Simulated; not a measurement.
Wanted: the native input for a run.

| Quantity | Value |
| --- | --- |
| Task | relaxation of cell and atoms |
| Functional | PBE |
| Potentials or basis | built-in PAW |
| Cutoff | 420 eV (not typed: the program's choice for these potentials) |
| k mesh | 10 × 10 × 5 |
| Occupations | fermi-dirac, width 0.05 eV |
| Spin | no spin polarisation |
| Target pressure | 20 GPa |
| Target pressure (GPa) | 20 |

ZrAs:

```
CELL_PARAMETERS angstrom
3.10380 0.00000 0.00000
-1.55190 2.68797 0.00000
0.00000 0.00000 5.40108
ATOMIC_POSITIONS crystal
Zr 0.00000 0.00000 0.00000
As 0.00000 0.00000 0.50000
```

The cell was built by a generator and needn't be a form met in nature.

One way to write it, as run:

input.yaml

```yaml
crystal:
  lattice:
    - [3.1038, 0.0, 0.0]
    - [-1.5519, 2.68797, 0.0]
    - [0.0, 0.0, 5.40108]
  atoms:
    - { symbol: Zr, position: [0.0, 0.0, 0.0] }
    - { symbol: As, position: [0.0, 0.0, 0.5] }
hamiltonian:
  xc: pbe
  pseudopotentials: { kind: paw }
kpoints:
  mp_grid: { grid: [10, 10, 5] }
scf:
  occupations: { method: fermi_dirac, width: 0.05 }
output:
  forces: true
  stress: true
  eigenvalues: true
  write_density: true
  write_potential: true
  elf: true
  volumetric_format: npy
relax:
  f_tol: 0.01
  max_steps: 40
  cell: { stress_tol: 0.05, p_target: 20.0 }
```

Potentials or basis: built-in PAW.

Run with:

```bash
$ dft run input.yaml --threads 2 --pin off --max-ram 5632MiB --backend cpu --events-out ev --progress --plain --runs-dir out
```

Results of the run:

```json
{
 "Relaxed volume": "18.59 Å³/atom",
 "Relaxed cell": "a = 2.868 Å, b = 2.868 Å, c = 5.221 Å, α = 90.00°, β = 90.00°, γ = 120.00°",
 "Space group after relaxing (to 0.05 Å)": "P6/mmm (No. 191)",
 "Energy change on relaxing (the enthalpy is what falls)": "+218.0 meV/atom",
 "Ionic steps": "7",
 "Pressure after relaxing": "20.0 GPa",
 "Band gap on the k mesh": "none (metal or under the smearing width)"
}
```

Caveat: the volume moved by over 15 %; the plane-wave basis is chosen anew once the cell has moved, so the energies of steps on either side of that aren't comparable.

It took 9.4 s on 2 threads of Arm Neoverse V1 (shared host), peak memory 0.31 GiB.
